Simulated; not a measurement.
Theory: DFT PBE, scalar-relativistic, plane waves, PAW. All cells share a 420 eV cutoff and Γ-centred k meshes spaced at most about 0.3 Å⁻¹ (about 0.25 or finer for metals, 2π included). No spin polarisation in the final relaxations.

Each of these unrelaxed guesses is relaxed in cell and atoms within its symmetry. A guess keeps its type if space group and coordination stay and the shape of the cell changes little (axis ratios within about 15 %, angles within 6°); the volume may change.

1. Hf2Pb

```cif
data_structure
_symmetry_space_group_name_H-M 'P4/nmm:1'
_symmetry_Int_Tables_number 129
_cell_length_a 4.1613
_cell_length_b 4.1613
_cell_length_c 6.8529
_cell_angle_alpha 90.000
_cell_angle_beta 90.000
_cell_angle_gamma 90.000
_cell_volume 118.67
loop_
_atom_site_label
_atom_site_type_symbol
_atom_site_symmetry_multiplicity
_atom_site_Wyckoff_symbol
_atom_site_fract_x
_atom_site_fract_y
_atom_site_fract_z
_atom_site_occupancy
Hf1 Hf 2 a 0.00000 0.00000 0.00000 1
Hf2 Hf 2 c 0.00000 0.50000 0.33000 1
Pb1 Pb 2 c 0.00000 0.50000 0.73500 1
```

2. La3Si2F

```cif
data_structure
_symmetry_space_group_name_H-M 'P-3m1'
_symmetry_Int_Tables_number 164
_cell_length_a 4.2476
_cell_length_b 4.2476
_cell_length_c 7.4045
_cell_angle_alpha 90.000
_cell_angle_beta 90.000
_cell_angle_gamma 120.000
_cell_volume 115.69
loop_
_atom_site_label
_atom_site_type_symbol
_atom_site_symmetry_multiplicity
_atom_site_Wyckoff_symbol
_atom_site_fract_x
_atom_site_fract_y
_atom_site_fract_z
_atom_site_occupancy
La1 La 2 d 0.66667 0.33333 0.35293 1
La2 La 1 b 0.00000 0.00000 0.50000 1
Si1 Si 2 d 0.66667 0.33333 0.69023 1
F1 F 1 a 0.00000 0.00000 0.00000 1
```

3. Ir3Rh2

```cif
data_structure
_symmetry_space_group_name_H-M 'I4/mmm'
_symmetry_Int_Tables_number 139
_cell_length_a 2.7024
_cell_length_b 2.7024
_cell_length_c 19.1089
_cell_angle_alpha 90.000
_cell_angle_beta 90.000
_cell_angle_gamma 90.000
_cell_volume 139.55
loop_
_atom_site_label
_atom_site_type_symbol
_atom_site_symmetry_multiplicity
_atom_site_Wyckoff_symbol
_atom_site_fract_x
_atom_site_fract_y
_atom_site_fract_z
_atom_site_occupancy
Ir1 Ir 4 e 0.50000 0.50000 0.40000 1
Ir2 Ir 2 b 0.50000 0.50000 0.00000 1
Rh1 Rh 4 e 0.00000 0.00000 0.30000 1
```

4. Sc3Al2N5

```cif
data_structure
_symmetry_space_group_name_H-M 'R-3m:H'
_symmetry_Int_Tables_number 166
_cell_length_a 3.3923
_cell_length_b 3.3923
_cell_length_c 41.5475
_cell_angle_alpha 90.000
_cell_angle_beta 90.000
_cell_angle_gamma 120.000
_cell_volume 414.07
loop_
_atom_site_label
_atom_site_type_symbol
_atom_site_symmetry_multiplicity
_atom_site_Wyckoff_symbol
_atom_site_fract_x
_atom_site_fract_y
_atom_site_fract_z
_atom_site_occupancy
Sc1 Sc 6 c 0.00000 0.00000 0.30000 1
Sc2 Sc 3 b 0.33333 0.66667 0.16667 1
Al1 Al 6 c 0.66667 0.33333 0.23333 1
N1 N 6 c 0.33333 0.66667 0.26667 1
N2 N 6 c 0.00000 0.00000 0.20000 1
N3 N 3 a 0.00000 0.00000 0.00000 1
```

5. Sr3Al2O

```cif
data_structure
_symmetry_space_group_name_H-M 'P-3m1'
_symmetry_Int_Tables_number 164
_cell_length_a 4.2106
_cell_length_b 4.2106
_cell_length_c 7.3400
_cell_angle_alpha 90.000
_cell_angle_beta 90.000
_cell_angle_gamma 120.000
_cell_volume 112.70
loop_
_atom_site_label
_atom_site_type_symbol
_atom_site_symmetry_multiplicity
_atom_site_Wyckoff_symbol
_atom_site_fract_x
_atom_site_fract_y
_atom_site_fract_z
_atom_site_occupancy
Sr1 Sr 2 d 0.66667 0.33333 0.35293 1
Sr2 Sr 1 b 0.00000 0.00000 0.50000 1
Al1 Al 2 d 0.66667 0.33333 0.69023 1
O1 O 1 a 0.00000 0.00000 0.00000 1
```

Problem. Which guesses survive the relaxation?

Solution. Guesses 1, 3 and 4 keep their type.

```tsv
guess	kept	start group	end group	V start (Å³/atom)	V end	b/a and c/a, end over start	nearest neighbours start	nearest neighbours end
1	yes	P4/nmm	P4/nmm	19.8	24.0	1.00, 1.09	Hf 9/12, Pb 9	Hf 9/12, Pb 9
2	no	P-3m1	P-3m1	19.3	26.4	1.00, 1.29	F 14, La 7/12, Si 7	F 6, La 6, Si 6
3	yes	I4/mmm	I4/mmm	14.0	14.3	1.00, 1.00	Ir 12, Rh 12	Ir 12, Rh 12
4	yes	R-3m	R-3m	13.8	10.3	1.00, 0.99	Al 6, N 6, Sc 6	Al 6, N 6, Sc 6
5	no	P-3m1	P-3m1	18.8	25.9	1.00, 0.80	Al 7, O 14, Sr 7/12	Al 7, O 6, Sr 6/7
```

Neighbours count within 15 % of an atom's shortest distance; end groups are read at 0.02 Å (0.05 Å in metals).

These runs have no spin–orbit coupling, which can matter for Hf, Ir and Pb. Cells relaxed within their symmetry can be saddle points.

In counts of neighbours, a slash parts the counts of unlike sites.

Timing: 5 of the runs behind this (PBE cell relaxation; inputs of 5 to 10 atoms) needed 1.7 to 11 min of wall time each (median 6.1 min), on 1 to 4 threads of AMD EPYC (Zen 3) or Intel Xeon at 2.5 GHz (Skylake/Cascade Lake). Launch command of the longest: `dft run input.yaml --threads 1 --pin off --max-ram 2560MiB --backend cpu --events-out ev --progress --plain --runs-dir out`. The hosts were shared, and the program was a development build.
